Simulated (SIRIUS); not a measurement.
Set up this calculation in SIRIUS 7.10.0, as the native input.

```
Task                                        : single point
Functional                                  : PW91
Potentials or basis                         : PseudoDojo 0.4.1 PBE standard (scalar relativistic)
Cutoff                                      : 807 eV
Density cutoff                              : 3227 eV
k mesh                                      : 8 × 8 × 8
Occupations                                 : fermi-dirac, width 0.05 eV
Spin                                        : no spin polarisation
Libxc names                                 : ["XC_GGA_X_PW91", "XC_GGA_C_PW91"]
Energy tol                                  : 1e-08 Ha
Density tol                                 : 1e-06
Mixer                                       : anderson
Mixing beta                                 : 0.7
Max scf                                     : 100
Radial cutoff for the potentials' integrals : 6.5 bohr
```

AlCl:

```
Al Cl
1.0
     0.00000    2.84863    2.84863
     2.84863    0.00000    2.84863
     2.84863    2.84863    0.00000
Al Cl
1 1
Direct
  0.50000 0.50000 0.50000
  0.00000 0.00000 0.00000
```

The cell was built by a generator and needn't be a form met in nature.

These files were run (other wordings do the same):

sirius.json

```json
{
  "control": {
    "processing_unit": "cpu",
    "verbosity": 2,
    "num_bands_to_print": 11,
    "print_forces": true,
    "print_stress": true
  },
  "parameters": {
    "electronic_structure_method": "pseudopotential",
    "xc_functionals": ["XC_GGA_X_PW91", "XC_GGA_C_PW91"],
    "gk_cutoff": 7.7,
    "pw_cutoff": 15.4,
    "ngridk": [8, 8, 8],
    "shiftk": [0, 0, 0],
    "smearing": "fermi_dirac",
    "smearing_width": 0.0018374661,
    "num_bands": 11,
    "num_mag_dims": 0,
    "num_dft_iter": 100,
    "energy_tol": 1e-08,
    "density_tol": 1e-06
  },
  "iterative_solver": {
    "type": "davidson",
    "min_tolerance": 1e-09,
    "tolerance_scale": [0.1, 0.25]
  },
  "mixer": {
    "type": "anderson",
    "beta": 0.7,
    "max_history": 8
  },
  "settings": {
    "tol_ne": 1e-10,
    "pseudo_grid_cutoff": 6.5
  },
  "unit_cell": {
    "lattice_vectors": [
      [0.0, 5.383139525489, 5.383139525489],
      [5.383139525489, 0.0, 5.383139525489],
      [5.383139525489, 5.383139525489, 0.0]
    ],
    "atom_coordinate_units": "lattice",
    "atom_types": ["Al", "Cl"],
    "atom_files": {
      "Cl": "Cl.json",
      "Al": "Al.json"
    },
    "atoms": {
      "Al": [
        [0.5, 0.5, 0.5]
      ],
      "Cl": [
        [0.0, 0.0, 0.0]
      ]
    }
  }
}
```

Potentials or basis: PseudoDojo 0.4.1 PBE standard (scalar relativistic).

The run is started by

```sh
$ upf_to_json Cl.upf
$ upf_to_json Al.upf
$ OMP_NUM_THREADS=1 sirius.scf --input=sirius.json --output=out.json --task=0
```

Results of the run:

```
Pressure               : 5.7 GPa
Band gap on the k mesh : 0.53 eV
```

Caveat: the potentials were made for another functional, which shifts forces and pressure.

Run time: 16 s on 1 thread of Arm Neoverse V2, on a shared host, peak memory 0.26 GiB.
